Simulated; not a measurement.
Notes on H3C5

```
CELL_PARAMETERS angstrom
5.55355 0.00000 0.00000
-2.77678 4.80952 0.00000
0.00000 0.00000 4.15193
ATOMIC_POSITIONS crystal
C 0.33330 0.66670 0.00000
C 0.66660 0.33330 0.50000
C 0.66670 0.33330 0.00000
C 0.33340 0.66670 0.50000
H 0.61000 0.00000 0.25000
H 0.61000 0.61000 0.75000
H 0.00000 0.61000 0.25000
H 0.39000 0.00000 0.75000
H 0.39000 0.39000 0.25000
H 0.00000 0.39000 0.75000
C 0.25000 0.00000 0.25000
C 0.25000 0.25000 0.75000
C 0.00000 0.25000 0.25000
C 0.75000 0.00000 0.75000
C 0.75000 0.75000 0.25000
C 0.00000 0.75000 0.75000
```

Method: r2SCAN, no spin polarisation; PAW, plane waves to 500 eV, 7×7×8 Γ-centred mesh, fermi-dirac occupations (width 0.1 eV), atoms fixed.

**Contacts.** H–C at 1.90 Å: least valence density 0.30 e/Å³ and ELF 0.40 there. C–C at 2.08 Å: least valence density 0.48 e/Å³ and ELF 0.47 there. Both are smooth PAW fields, read partly inside the augmentation spheres.
**Forces.** The largest is on H5 (and as large on other atoms): 0.30 eV/Å, components (0.30, 0.00, 0.00). It makes 39° with the line to a nearest neighbour, C13 at 1.90 Å, pointing towards it.
**Stress.** The pressure is -19.7 GPa (compression positive), so with the atoms held at these fractions the cell would first shrink. The principal stresses -21.2, -21.2, -16.7 GPa differ, so its shape would change too.
**At the Fermi level.** It is a metal, with about 4.8 states/eV a cell as the mean within 0.25 eV of the Fermi level, mostly C p (75 %) and C s (15 %).

Origin: a known structure type with other elements, at an estimated volume, so it need not be a known compound. Caveats: atoms or cell far from equilibrium.

The run behind this (16 atoms in its input) needed 57 s of wall time on one thread (processor not recorded). The program was a development build.
